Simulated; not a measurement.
## KBiS2, a known structure type with other elements, at an estimated volume

```
Bi K S
1.0
     4.15943    0.00000    0.00000
    -2.07972    3.60217    0.00000
    -2.07972    1.20072    7.48735
Bi K S
1 1 2
Direct
  0.50000 0.50000 0.50000
  0.00000 0.00000 0.00000
  0.23852 0.76148 0.71556
  0.76148 0.23852 0.28444
```

Single point with r2SCAN, no spin polarisation. Cutoff 500 eV, PAW datasets, 7×7×7 Γ-centred k mesh, gaussian filling (width 0.0398 eV).

Q: What is the formation energy?

A: -0.93 eV an atom against the elements' usual phases (free molecules for gases, crystals otherwise, with no correction for O₂ or N₂), so it is bound against them; other compounds may still compete. Relaxing would lower it.

Q: Give the Bader charges.

A: Bader charges in e: K +0.81, Bi +1.37, S -1.09. In the mean Bi gives up most and S takes most.

Q: What is the band gap?

A: The gap is 1.81 eV, indirect (the least direct gap found is 2.08 eV).

Q: Which orbitals make up the band edges?

A: Within 0.7 eV of the edges, the states project mainly on S p (86 %) below the gap and on Bi p (66 %), S p (13 %) and S s (13 %) above it.

Q: Describe some of the short contacts.

A: Bi–S at 2.89 Å: least valence density 0.28 e/Å³ and ELF 0.36 there. K–S at 3.21 Å: least valence density 0.08 e/Å³ and ELF 0.03 there, a closed-shell (ionic or weak) contact. These are pseudo-fields; inside the PAW spheres they differ from the all-electron ones.

Q: What does the stress say?

A: The pressure is -1.7 GPa (compression positive), so with the atoms held at these fractions the cell would first shrink.

Q: Where is the largest force?

A: The largest is on S3 (and as large on other atoms): 0.31 eV/Å, components (0.00, 0.00, -0.31). It makes 56° with the line to a nearest neighbour, Bi1 at 2.89 Å.

Origin: a known structure type with other elements, at an estimated volume, so it need not be a known compound. Caveats: no spin-orbit coupling, which can shift this gap by tenths of an eV.

Timing: the run behind this (4 atoms in its input) took 48 s on one thread (processor not recorded). The program was a development build.
